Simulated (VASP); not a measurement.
**CsBr in VASP: how settings move the PBE single point**

Aim: see what changed inputs do to the PBE single point of CsBr, CsCl type, under +5.3 % equal strain in all directions.

The runs shown are made with VASP 6.6.1. PAW datasets, plane waves. Spin-unpolarised throughout; all numbers are computed.

### 1 Starting point

The cell comes from an earlier relaxation with r2SCAN in another program.

The symmetry is Pm-3m (No. 221, cubic); a = 4.548 Å in the conventional setting, 47.03 Å³ an atom. Cs has 8 Br at 3.94 Å; Br has 8 Cs at 3.94 Å.

Coordinates:

```
CELL_PARAMETERS angstrom
4.54787 0.00000 0.00000
0.00000 4.54787 0.00000
0.00000 0.00000 4.54787
ATOMIC_POSITIONS crystal
Cs 0.00000 0.00000 0.00000
Br 0.50000 0.50000 0.50000
```

### 2 Reference

Contents of INCAR:

```
ENCUT = 520.000000
SIGMA = 0.020000
EDIFF = 1.00e-07
GGA = PE
PREC = Accurate
IBRION = -1
ISIF = 2
ISMEAR = -1
NBANDS = 15
NELM = 120
NSW = 0
LASPH = .TRUE.
LCHARG = .TRUE.
LELF = .TRUE.
LWAVE = .FALSE.
LREAL = .FALSE.
```

Contents of KPOINTS:

```
KPOINTS created by Atomic Simulation Environment
0
Gamma
6 6 6
0 0 0
```

Contents of POSCAR:

```
Cs Br
 1.0000000000000000
     4.5478731989999996    0.0000000000000000    0.0000000000000000
     0.0000000000000000    4.5478731989999996    0.0000000000000000
     0.0000000000000000    0.0000000000000000    4.5478731989999996
 Cs  Br
   1   1
Cartesian
  0.0000000000000000  0.0000000000000000  0.0000000000000000
  2.2739365995000003  2.2739365995000003  2.2739365995000003
```

A file KPOINTS_OPT adds named points for the levels; it doesn't enter the self-consistent loop.

Potentials: the recommended PBE PAW datasets, 16 valence electrons.

The run is started by

```
> mpirun -np 1 vasp_std
```

The closing lines of the self-consistent loop in OSZICAR:

```text
DAV:  13    -0.599369736954E+01   -0.12057E-06   -0.10956E-07   712   0.229E-03    0.194E-03
DAV:  14    -0.599369752756E+01   -0.15802E-06   -0.86652E-08   468   0.171E-03    0.115E-04
DAV:  15    -0.599369749980E+01    0.27762E-07   -0.74561E-09   384   0.561E-04
   1 F= -.59936975E+01 E0= -.59936975E+01  d E =-.610383E-12
```

Wall time 35 s (1 MPI rank of Intel Xeon Platinum 8488C, shared host); peak memory 0.23 GiB.

It gives: energy (σ→0) -5.9937 eV, pressure -0.97 GPa, gap on the mesh 3.89 eV.

### 3 Try 1

Contents of INCAR:

```
ENCUT = 520.000000
SIGMA = 0.020000
EDIFF = 1.00e-07
PREC = Accurate
IBRION = -1
ISIF = 2
ISMEAR = -1
NBANDS = 15
NELM = 120
NSW = 0
LASPH = .TRUE.
LCHARG = .FALSE.
LWAVE = .FALSE.
LREAL = .FALSE.
METAGGA = M06L
```

KPOINTS is that of step 2.

POSCAR is that of step 2.

The run is started by

```
> mpirun -np 1 vasp_std
```

Standard output, without the iteration lines:

```text
POSCAR found type information on POSCAR CsBr
 POSCAR found :  2 types and       2 ions
 -----------------------------------------------------------------------------
|                                                                             |
|                                                                             |
|     You enforced a specific xc type in the INCAR file but a different       |
|     I HOPE YOU KNOW WHAT YOU ARE DOING!                                     |
|                                                                             |
 -----------------------------------------------------------------------------

 LDA part: xc-table for (None), standard interpolation
 POSCAR, INCAR and KPOINTS ok, starting setup
 FFT: planning ... GRIDC
 FFT: planning ... GRID_SOFT
 FFT: planning ... GRID
 WAVECAR not read
 entering main loop
 -----------------------------------------------------------------------------
|                                                                             |
|           W    W    AA    RRRRR   N    N  II  N    N   GGGG   !!!           |
|           W    W   A  A   R    R  NN   N  II  NN   N  G    G  !!!           |
|           W    W  A    A  R    R  N N  N  II  N N  N  G       !!!           |
|           W WW W  AAAAAA  RRRRR   N  N N  II  N  N N  G  GGG   !            |
|           WW  WW  A    A  R   R   N   NN  II  N   NN  G    G                |
|           W    W  A    A  R    R  N    N  II  N    N   GGGG   !!!           |
|                                                                             |
|     The electronic self-consistency was not achieved in the given           |
|     number of steps (NELM). The forces and other quantities evaluated       |
|     might not be reliable so examine the results carefully. If you find     |
|     spurious results, we suggest increasing NELM, if you were close to      |
|     convergence or switching to a different ALGO or adjusting the           |
|     density mixing parameters otherwise.                                    |
|                                                                             |
 -----------------------------------------------------------------------------
```

OSZICAR:

```text
N       E                     dE             d eps       ncg     rms          rms(c)
DAV:   1    -0.388906213377E+10   -0.38891E+10   -0.35116E+10  1077   0.142E+08
DAV:   2    -0.543610043336E+10   -0.15470E+10   -0.15149E+10   600   0.144E+09
DAV:   3    -0.552348913406E+10   -0.87389E+08   -0.76098E+08  1080   0.214E+08
DAV:   4    -0.552525479728E+10   -0.17657E+07   -0.17309E+07   983   0.309E+07
DAV:   5    -0.552528333653E+10   -0.28539E+05   -0.28192E+05   986   0.408E+06    0.117E+02
DAV:   6     0.137619329225E+04    0.55253E+10   -0.46043E+04  1151   0.101E+03    0.621E+01
DAV:   7     0.156831706903E+03   -0.12194E+04   -0.13070E+04  1177   0.542E+02    0.239E+02
DAV:   8    -0.530925545579E+06   -0.53108E+06   -0.48970E+06  1046   0.629E+03    0.863E+01
DAV:   9     0.668654442549E+03    0.53159E+06   -0.34096E+04   884   0.139E+03    0.124E+02
DAV:  10    -0.172709131732E+03   -0.84136E+03   -0.86148E+03  1105   0.603E+02    0.762E+01
[... 100 lines left out ...]
DAV: 111     0.560696915737E+02   -0.10188E+04   -0.88802E+03   988   0.509E+02    0.111E+02
DAV: 112    -0.115653710578E+06   -0.11571E+06   -0.10215E+06  1200   0.158E+03    0.118E+02
DAV: 113     0.109393382146E+04    0.11675E+06   -0.30724E+04   989   0.146E+03    0.479E+01
DAV: 114     0.610247863186E+02   -0.10329E+04   -0.88202E+03   980   0.528E+02    0.121E+02
DAV: 115    -0.110305018962E+06   -0.11037E+06   -0.98602E+05  1200   0.156E+03    0.120E+02
DAV: 116     0.106853395193E+04    0.11137E+06   -0.32164E+04   955   0.138E+03    0.475E+01
DAV: 117     0.571120356406E+02   -0.10114E+04   -0.86335E+03   972   0.528E+02    0.123E+02
DAV: 118    -0.137911934651E+06   -0.13797E+06   -0.12738E+06  1200   0.181E+03    0.123E+02
DAV: 119     0.100249230035E+04    0.13891E+06   -0.33512E+04   966   0.139E+03    0.642E+01
DAV: 120     0.440013128877E+02   -0.95849E+03   -0.83301E+03   971   0.516E+02
   1 F= 0.44001313E+02 E0= 0.44002852E+02  d E =-.307737E-02
```

OUTCAR, selected sections:

```text
k-points           NKPTS =     20   k-points in BZ     NKDIM =     20   number of bands    NBANDS=     15

   NELECT =      16.0000    total number of electrons

   dimension x,y,z NGX =    36 NGY =   36 NGZ =   36
   dimension x,y,z NGXF=    72 NGYF=   72 NGZF=   72

  energy-cutoff  :      520.00
  volume of cell :       94.06
      direct lattice vectors                 reciprocal lattice vectors
     4.547873199  0.000000000  0.000000000     0.219882999  0.000000000  0.000000000
     0.000000000  4.547873199  0.000000000     0.000000000  0.219882999  0.000000000
     0.000000000  0.000000000  4.547873199     0.000000000  0.000000000  0.219882999

 k-points in reciprocal lattice and weights: KPOINTS created by Atomic Simulation Env
   0.00000000  0.00000000  0.00000000       0.005
   0.16666667  0.00000000  0.00000000       0.028
   0.33333333  0.00000000  0.00000000       0.028
   0.50000000  0.00000000  0.00000000       0.014
   0.16666667  0.16666667  0.00000000       0.056
   0.33333333  0.16666667  0.00000000       0.111
   0.50000000  0.16666667  0.00000000       0.056
   0.33333333  0.33333333  0.00000000       0.056
[... 12 more k-points ...]

 E-fermi :   4.7804

 k-point     1 :       0.0000    0.0000    0.0000
  band No.  band energies     occupation
      1     -26.0513      2.00000
      2     -16.6535      2.00000
      3     -14.8791      2.00000
      4     -11.2845      2.00000
      5      -6.8398      2.00000
      6      -2.0110      2.00000
      7      -0.2548      2.00000
      8       1.1427      2.00000
      9       3.7755      2.00000
     10       8.0713      0.00000
     11      11.6444      0.00000
     12      12.5154      0.00000
     13      14.4631      0.00000
     14      17.1126      0.00000
     15      20.5397      0.00000

 k-point     2 :       0.1667    0.0000    0.0000
  band No.  band energies     occupation
      1     -25.2984      2.00000
      2     -17.8282      2.00000
      3     -13.7584      2.00000
      4      -6.5876      2.00000
      5      -4.1512      2.00000
      6      -0.9066      2.00000
      7       2.2092      2.00000
      8       4.0975      2.00000
      9       6.2874      0.00000
     10       8.2577      0.00000
     11      11.8905      0.00000
     12      12.6800      0.00000
     13      14.2287      0.00000
     14      16.3786      0.00000
     15      20.4598      0.00000

 k-point     3 :       0.3333    0.0000    0.0000
  band No.  band energies     occupation
      1     -26.9246      2.00000
      2     -18.9881      2.00000
      3     -17.9747      2.00000
      4     -15.4975      2.00000
      5      -6.6076      2.00000
      6      -1.5576      2.00000
      7      -0.8336      2.00000
      8       1.5365      2.00000
      9       4.9736      0.00013
     10       6.0531      0.00000
     11      13.7414      0.00000
     12      16.0907      0.00000
     13      16.7891      0.00000
     14      19.2050      0.00000
     15      23.6832      0.00000

[... the tables of k-points 4 to 20 left out ...]

  Total       46.8286896     46.8286896     46.8286896      0.0000000      0.0000000     -0.0000000
  in kB      797.6227736    797.6227736    797.6227736      0.0000000      0.0000000     -0.0000000
  external PRESSURE =     797.6227736 kB  Pullay stress =       0.0000000 kB

 POSITION                                       TOTAL-FORCE (eV/Angst)
 -----------------------------------------------------------------------------------
      0.00000      0.00000      0.00000         0.000000      0.000000      0.000000
      2.27394      2.27394      2.27394         0.000000      0.000000      0.000000
 -----------------------------------------------------------------------------------
    total drift:                               -0.000000      0.000000      0.000000

  FREE ENERGIE OF THE ION-ELECTRON SYSTEM (eV)
  ---------------------------------------------------
  free  energy   TOTEN  =        44.0013128877 eV

  energy  without entropy=       44.0043902599  energy(sigma->0) =       44.00285157
```

Run time: 13 min. Hardware: 1 MPI rank of Intel Xeon Platinum 8488C, shared host; peak memory 0.22 GiB.

Changed: METAGGA = M06L. It does not converge. The functional is now M06-L, on datasets made with PBE.

### 4 Try 2

Contents of INCAR:

```
ENCUT = 520.000000
EDIFF = 1.00e-07
PREC = Accurate
IBRION = -1
ISIF = 2
NBANDS = 15
NSW = 0
LASPH = .TRUE.
LCHARG = .FALSE.
LWAVE = .FALSE.
LREAL = .FALSE.
ISMEAR = 1
SIGMA = 0.1
GGA = RP
NELM = 77
```

KPOINTS is that of step 2.

POSCAR is that of step 2.

The run is started by

```
> mpirun -np 1 vasp_std
```

Standard output, without the iteration lines:

```text
POSCAR found type information on POSCAR CsBr
 POSCAR found :  2 types and       2 ions
 -----------------------------------------------------------------------------
|                                                                             |
|                                                                             |
|     You enforced a specific xc type in the INCAR file but a different       |
|     I HOPE YOU KNOW WHAT YOU ARE DOING!                                     |
|                                                                             |
 -----------------------------------------------------------------------------

 LDA part: xc-table for (Slater+PW92), standard interpolation
 POSCAR, INCAR and KPOINTS ok, starting setup
 FFT: planning ... GRIDC
 FFT: planning ... GRID_SOFT
 FFT: planning ... GRID
 WAVECAR not read
 entering main loop
```

OSZICAR:

```text
N       E                     dE             d eps       ncg     rms          rms(c)
DAV:   1     0.937305629650E+02    0.93731E+02   -0.61713E+03   600   0.871E+02
DAV:   2     0.202117018669E+01   -0.91709E+02   -0.85256E+02   863   0.147E+02
DAV:   3    -0.587982593997E+01   -0.79010E+01   -0.78745E+01   817   0.488E+01
DAV:   4    -0.595915617836E+01   -0.79330E-01   -0.79311E-01   684   0.592E+00
DAV:   5    -0.595963488078E+01   -0.47870E-03   -0.47869E-03   831   0.475E-01    0.201E+00
DAV:   6    -0.568112857799E+01    0.27851E+00   -0.28370E-01   747   0.252E+00    0.123E+00
DAV:   7    -0.564121306365E+01    0.39916E-01   -0.18016E-01   754   0.205E+00    0.725E-01
DAV:   8    -0.565284681684E+01   -0.11634E-01   -0.25830E-02   670   0.105E+00    0.181E-01
DAV:   9    -0.565291698209E+01   -0.70165E-04   -0.18170E-03   747   0.232E-01    0.106E-01
DAV:  10    -0.565344439796E+01   -0.52742E-03   -0.88568E-04   621   0.222E-01    0.312E-02
DAV:  11    -0.565344583672E+01   -0.14388E-05   -0.32862E-05   761   0.337E-02    0.122E-02
DAV:  12    -0.565345243554E+01   -0.65988E-05   -0.16819E-05   614   0.320E-02    0.198E-03
DAV:  13    -0.565345259175E+01   -0.15621E-06   -0.17892E-07   747   0.319E-03    0.204E-03
DAV:  14    -0.565345295552E+01   -0.36377E-06   -0.35407E-07   628   0.470E-03    0.859E-04
DAV:  15    -0.565345286021E+01    0.95315E-07   -0.24930E-08   440   0.956E-04
   1 F= -.56534529E+01 E0= -.56548909E+01  d E =0.431404E-02
```

Parts of OUTCAR:

```text
k-points           NKPTS =     20   k-points in BZ     NKDIM =     20   number of bands    NBANDS=     15

   NELECT =      16.0000    total number of electrons

   dimension x,y,z NGX =    36 NGY =   36 NGZ =   36
   dimension x,y,z NGXF=    72 NGYF=   72 NGZF=   72

  energy-cutoff  :      520.00
  volume of cell :       94.06
      direct lattice vectors                 reciprocal lattice vectors
     4.547873199  0.000000000  0.000000000     0.219882999  0.000000000  0.000000000
     0.000000000  4.547873199  0.000000000     0.000000000  0.219882999  0.000000000
     0.000000000  0.000000000  4.547873199     0.000000000  0.000000000  0.219882999

 k-points in reciprocal lattice and weights: KPOINTS created by Atomic Simulation Env
   0.00000000  0.00000000  0.00000000       0.005
   0.16666667  0.00000000  0.00000000       0.028
   0.33333333  0.00000000  0.00000000       0.028
   0.50000000  0.00000000  0.00000000       0.014
   0.16666667  0.16666667  0.00000000       0.056
   0.33333333  0.16666667  0.00000000       0.111
   0.50000000  0.16666667  0.00000000       0.056
   0.33333333  0.33333333  0.00000000       0.056
[... 12 more k-points ...]

 E-fermi :  -0.8953

 k-point     1 :       0.0000    0.0000    0.0000
  band No.  band energies     occupation
      1     -21.0820      2.00000
      2     -13.0676      2.00000
      3      -7.7510      2.00000
      4      -7.7510      2.00000
      5      -7.7510      2.00000
      6      -0.9594      1.87522
      7      -0.9594      1.87522
      8      -0.9594      1.87522
      9       3.2808      0.00000
     10       4.2799      0.00000
     11       4.2799      0.00000
     12       7.6405      0.00000
     13       7.6405      0.00000
     14       7.6405      0.00000
     15      10.5663      0.00000

 k-point     2 :       0.1667    0.0000    0.0000
  band No.  band energies     occupation
      1     -21.0762      2.00000
      2     -13.0658      2.00000
      3      -7.8169      2.00000
      4      -7.7387      2.00000
      5      -7.7387      2.00000
      6      -1.2349      2.00002
      7      -0.9821      2.01076
      8      -0.9821      2.01076
      9       3.7959      0.00000
     10       4.4243      0.00000
     11       4.7275      0.00000
     12       7.5163      0.00000
     13       7.5163      0.00000
     14       7.7457      0.00000
     15       9.5076      0.00000

 k-point     3 :       0.3333    0.0000    0.0000
  band No.  band energies     occupation
      1     -21.0645      2.00000
      2     -13.0626      2.00000
      3      -7.9417      2.00000
      4      -7.7140      2.00000
      5      -7.7140      2.00000
      6      -1.6855      2.00000
      7      -1.0288      2.06771
      8      -1.0288      2.06771
      9       4.7938      0.00000
     10       4.9319      0.00000
     11       5.7096      0.00000
     12       7.3660      0.00000
     13       7.3660      0.00000
     14       7.9928      0.00000
     15       8.1752      0.00000

[... the tables of k-points 4 to 20 left out ...]

  Total        0.1103319      0.1103319      0.1103319     -0.0000000     -0.0000000      0.0000000
  in kB        1.8792589      1.8792589      1.8792589     -0.0000000     -0.0000000      0.0000000
  external PRESSURE =       1.8792589 kB  Pullay stress =       0.0000000 kB

 POSITION                                       TOTAL-FORCE (eV/Angst)
 -----------------------------------------------------------------------------------
      0.00000      0.00000      0.00000         0.000000      0.000000      0.000000
      2.27394      2.27394      2.27394         0.000000      0.000000      0.000000
 -----------------------------------------------------------------------------------
    total drift:                                0.000000      0.000000      0.000000

  FREE ENERGIE OF THE ION-ELECTRON SYSTEM (eV)
  ---------------------------------------------------
  free  energy   TOTEN  =        -5.6534528602 eV

  energy  without entropy=       -5.6577668983  energy(sigma->0) =       -5.65489087
```

Wall time 29 s (1 MPI rank of Intel Xeon Platinum 8488C, shared host); peak memory 0.22 GiB.

Changed: ISMEAR = 1, SIGMA = 0.1, GGA = RP, NELM = 77. VASP runs to the end. Its total energy is on another scale than the reference's; the pressure goes from -1.0 to 0.2 GPa, the gap on the mesh goes from 3.89 to 4.20 eV. The functional is now RPBE, on datasets made with PBE. Methfessel–Paxton smearing doesn't suit an insulator: it can give occupations over two and under zero at the band edges, with a Fermi level inside a band.

(Part 1 of 2 ends here.)
